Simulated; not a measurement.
## Which arrangement of a defect in cubic perovskite CsSnBr3 is lowest?

Calculated with an electronic-structure code (density functional theory, PAW, plane waves); no spin–orbit coupling unless a column names it. Supercell Cs8Ca2Sn6Br24, charge 0, a = 11.500 Å, b = 11.500 Å, c = 11.500 Å, α = 90.00°, β = 90.00°, γ = 90.00°, the single k point (¼, ¼, ¼) without its symmetry partners. All starts hold the same atoms, so total energies compare directly. Each was relaxed with PBEsol in a fixed cell; other functionals are single points on PBEsol atoms.

Starts (places in fractions of the cell):
- start 1: Ca started on a Sn site and Ca started on a Sn site, 5.75 Å apart on the ideal sites at (0.250, 0.250, 0.250; 0.250, 0.250, 0.750)
- start 2: Ca started on a Sn site and Ca started on a Sn site, 8.13 Å apart on the ideal sites at (0.250, 0.250, 0.250; 0.250, 0.750, 0.750)
- start 3: Ca started on a Sn site and Ca started on a Sn site, 9.96 Å apart on the ideal sites at (0.250, 0.250, 0.250; 0.750, 0.750, 0.750)

Q: Which start is likely to end lowest, and by about how much?

A: PBEsol: start 1, by 0.35 eV over the next; HSE06: start 1, by 0.36 eV over the next.

```csv
start,PBEsol energy above the lowest (eV),HSE06 energy above the lowest (eV),"moment (μB; PBEsol, HSE06)",nearest atoms at the end (Å)
start 1,0.00,0.00,0 (no spin),"Br 2.87, Br 2.88, Br 2.88, Br 2.88"
start 2,0.35,0.36,0 (no spin),"Br 2.83, Br 2.83, Br 2.83, Br 2.84"
start 3,0.36,0.38,0 (no spin),"Br 2.83, Br 2.83, Br 2.83, Br 2.84"
```

The functionals agree on the lowest. By HSE06 the Boltzmann weight of the second against the lowest is about 0.01 at 1000 K, before site counts and vibrations. In start 1 the two lie half a cell apart, so each meets a partner on both sides.

Nearest atoms count from the first placed atom, else from the first vacant site. Each end is a point of small forces, not tested as a minimum, and a lower structure may exist that no start reached. The ideal cubic host may itself distort, and open points of one kind can be equal by symmetry.

Wall time of the runs with 40 atoms in the input: PBEsol relaxation (3 runs), 30 s to 2.1 min each; HSE06 single point (3 runs), 4.2 to 4.4 min each. They ran on 7 threads of Arm Neoverse V2. Launch command: `dft run in.yaml --threads 7 --pin off --max-ram 13300MiB --runs-dir r --events-out ev --progress --plain`. This isn't a like-for-like benchmark. The machines were shared, and the program was a development build.
